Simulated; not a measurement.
All numbers below come from an electronic-structure code, DFT PBE, scalar-relativistic, plane waves, PAW. Settings: cutoff 420 eV, Γ-centred meshes spaced at most about 0.3 Å⁻¹, and about 0.25 Å⁻¹ or finer for metals (2π included), Gaussian smearing. No spin polarisation in the final relaxations.

All energies are static (0 K, no zero-point motion). All come from trial cells, and lower structures may exist.

Problem. Which of these relaxed structures of SiSe4 is the lowest in energy?
A.

```
Si Se
1.0
    -3.77767    3.77767    2.34051
     3.77767   -3.77767    2.34051
     3.77767    3.77767   -2.34051
Si Se
1 4
Cartesian
  0.0000 0.0000 0.0000
  1.3477 5.5301 0.0000
  1.7524 2.4299 2.3405
  2.4299 -1.7524 2.3405
  2.0253 1.3477 0.0000
```

B.

```
Si Se
1.0
    -3.16145    3.16145    3.16145
     3.16145   -3.16145    3.16145
     3.16145    3.16145   -3.16145
Si Se
1 4
Cartesian
  0.0000 0.0000 0.0000
  1.3377 1.3377 1.3377
  -1.8238 1.8238 1.8238
  1.8238 1.8238 -1.8238
  1.8238 -1.8238 1.8238
```

C.

```
Si Se
1.0
     3.92517    0.00000    0.00000
     0.00000    3.92517    0.00000
     0.00000    0.00000   11.46891
Si Se
1 4
Direct
  0.00000 0.00000 0.00000
  0.50000 0.50000 0.40434
  0.50000 0.50000 0.59566
  0.00000 0.00000 0.18133
  0.00000 0.00000 0.81867
```

D.

```
Si Se
1.0
    -3.06473    3.06473    3.06473
     3.06473   -3.06473    3.06473
     3.06473    3.06473   -3.06473
Si Se
1 4
Direct
  0.00000 0.00000 0.00000
  0.00000 0.00000 0.50000
  0.00000 0.50000 0.00000
  0.50000 0.00000 0.00000
  0.50000 0.50000 0.50000
```

Solution. B. It has space group I-43m (No. 217); the next, A, with space group I4/m (No. 87), lies 58 meV/atom higher. Counting Se atoms around Si (those within 1.25 times the shortest such distance or 1.15 times the sum of covalent radii, 1.27 where that leaves under three), the lowest and the next both have Si 4. The next holds Se–Se chains (shortest 2.59 Å); in the lowest the shortest Se–Se distance is 3.24 Å. Even the lowest lies +0.22 eV/atom against the elements.

Weakly bound directions are ill-defined at this level, which has no dispersion term (I-43m, P4/mmm), and this can change margins and order among such cells. A magnetic state wasn't ruled out in cells without spin, among them I-43m, Im-3m. Cells relaxed within their symmetry can be saddle points. Some types were kept out of the candidates beforehand, so the set may lack a known form.

Run times: 4 of the runs behind this (PBE cell relaxation; inputs of 5 atoms) needed 38 s to 4.5 min of wall time each, on one thread of Intel Xeon at 2.7 GHz. Launch command: `dft run input.yaml --threads 1 --pin off --max-ram 2560MiB --backend cpu --events-out ev --progress --plain --runs-dir out`. The hosts were shared, and the program was a development build.
